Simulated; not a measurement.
Input and output of a single-point calculation on HfTe2, CdI2 type (HSE06). Cell and atoms come from a relaxation with r2SCAN+rVV10.

Input file:
```yaml
crystal:
  lattice:
    - [3.974306544, 0.0, 0.0]
    - [-1.987153272, 3.4418504295, 0.0]
    - [0.0, 0.0, 6.7600781305]
  atoms:
    - { symbol: Hf, position: [0.0, 0.0, 0.0] }
    - { symbol: Te, position: [0.3333333333, 0.6666666667, 0.2580955091] }
    - { symbol: Te, position: [0.6666666667, 0.3333333333, 0.7419044909] }
kpoints:
  mp_grid: { grid: [6, 6, 4] }
  band_path:
    path:
      - [0.0, 0.0, 0.0]
      - [0.5, 0.0, 0.0]
      - [0.3333333333, 0.3333333333, 0.0]
      - [0.0, 0.0, 0.5]
      - [0.5, 0.0, 0.5]
      - [0.3333333333, 0.3333333333, 0.5]
    npoints: 1
hamiltonian:
  xc: hse06
scf:
  occupations: { method: fermi_dirac, width: 0.02 }
  n_extra_bands: 4
output:
  forces: true
  stress: true
  eigenvalues: true
```

Main lines of the log:
```
Functional definition: HSE06
Crystal: 3 atoms, lattice volume = 92.471 Å³
Basis set: ecut = 420 eV, 1823 PW (Γ)
Bands: 33, of which v1, the nominal top of the filled ones, is band 29 counted from 1 (28 counted from 0)
Symmetry: 12 space group operations
Space group: P-3m1 (ITA 164)
k-points: 24 of 144
[warm-up without exact exchange]
SCF 1 converged in 11 iterations: F = -29683.718041 eV  dr2 = 1.12e-10
[exact exchange on]
Exchange kernel: α = 0.2500, screened, ω = 0.2079 Å⁻¹, Wigner–Seitz truncation, v(0) = 1046.7572 eV·Å³, q-mesh 6×6×4
SCF 2 stopped early in 9 iterations: F = -29693.225391 eV  dr2 = 3.00e-6
hybrid outer 1: dexx = +2.695e-2 eV, tail = 1.50e-3 eV
SCF 3 converged in 7 iterations: F = -29693.225143 eV  dr2 = 1.33e-10
hybrid outer 2: dexx = +3.852e-6 eV, tail = 3.35e-7 eV, Δε = 8.73e-3 eV, ΔF = 1.59e-2 eV/Å
SCF 4 converged in 4 iterations: F = -29693.225143 eV  dr2 = 5.04e-11
hybrid outer 3: dexx = +7.449e-9 eV, tail = 9.04e-10 eV, Δε = 1.61e-4 eV, ΔF = 1.76e-4 eV/Å
hybrid SCF converged: 3 outer / 20 inner (+11 warm-up)
Free energy (F): -29693.225143 eV
Internal energy: -29693.224292 eV  (E = F + TS)
E sigma→0 (E₀):  -29693.224717 eV
Entropy (-TS):   -0.000851 eV (-0.284 meV/atom)
Fermi energy:    10.968469 eV
--- Forces (eV/Å), atoms counted from 1 ---
  atom   1  Hf      0.00000      0.00000      0.00000
  atom   2  Te      0.00000      0.00000    -0.01447
  atom   3  Te      0.00000      0.00000      0.01447
--- Stress (GPa, compression-positive) ---
        0.816618       0.000000       0.000000
        0.000000       0.816618       0.000000
        0.000000       0.000000       0.938153
  P = ⅓ Tr σ = 0.8571 GPa (8.571 kbar)
--- Band table (eV; the first three rows and the last of 24) ---
  k-point 0: bands = […, 4.8824, 8.1245, 8.1245, 10.6682, 11.0113, 11.0113, 12.0732, 12.0923, 12.0923, 15.2148]
  k-point 1: bands = […, 5.4700, 8.1578, 8.1578, 9.3519, 10.8892, 10.8892, 12.0805, 12.0805, 12.5210, 15.4716]
  k-point 2: bands = […, 6.4448, 7.9778, 8.1928, 8.1928, 10.7723, 10.7723, 12.0676, 12.0676, 12.6823, 15.7576]
  k-point 23: bands = […, 6.0188, 6.2604, 6.2604, 7.3794, 8.3965, 8.3965, 12.8512, 13.1075, 13.1075, 15.6903]
```

The rows of the band table are 0: (0, 0, 0) = Γ, 1: (0, 0, 1/4), 2: (0, 0, -1/2) = A, 23: (1/3, 1/3, -1/2) = H.

The file bands.tsv (bands near the Fermi energy, numbered from 0, rounded):
```tsv
# k_distance	band_24	band_25	band_26	band_27	band_28	band_29	band_30	band_31	band_32
# fermi_ev = 10.968470
# [0, 0, 0] at k_distance = 0.000000
# [0.5, 0, 0] at k_distance = 0.912763
# [0.3333333333, 0.3333333333, 0] at k_distance = 1.439746
# [0, 0, 0.5] at k_distance = 2.591623
# [0.5, 0, 0.5] at k_distance = 3.504385
# [0.3333333333, 0.3333333333, 0.5] at k_distance = 4.031369
# levels_relative_to = fermi_ev
0.000	-2.844	-2.844	-0.300	0.043	0.043	1.105	1.124	1.124	4.246
0.913	-4.205	-3.296	-3.191	-2.826	-1.890	0.215	2.827	2.845	3.832
1.440	-4.435	-4.435	-3.084	-3.084	-2.913	1.721	2.809	2.809	3.823
2.592	-2.991	-2.776	-2.776	-0.196	-0.196	1.099	1.099	1.714	4.789
3.504	-4.934	-3.269	-3.057	-1.721	-1.497	-0.010	2.830	2.873	4.118
4.031	-4.708	-4.708	-3.589	-2.572	-2.572	1.883	2.139	2.139	4.722
```
In order the rows are Γ, M, K, A, L, H.

HSE06 gives no gap: the lowest nominally empty band dips 0.05 eV below the top of the last filled one (its bottom at L, the top at Γ), so the cell is a metal or semimetal at this level. (Only one starting filling was tried, which a hybrid may keep.) The gap is the least over the mesh and the extra points. At this geometry HSE06 finds +0.9 GPa, compression counted positive: its own equilibrium volume is larger. The stress of a hybrid is loosely converged here.

The values are computed, spin-unpolarised, and not measurements.

No spin-orbit coupling is included; it can move band edges with weight on the heavy atoms by tenths of an eV.

Where bands overlap, v1 and c1 are numbered by the electron count and aren't everywhere filled or empty.

The meshes of the hybrids are coarse, so their gaps aren't converged to the digits shown.

Timing: 4 timed runs behind this (inputs of 3 atoms) took 8.8 s to 3.4 min of wall time each, on 2 threads (processor not recorded). Of these: r2SCAN+rVV10 relaxation, 81 s; HSE06 single point, 3.4 min. Each time covers all that its run computed. The program was a development build.
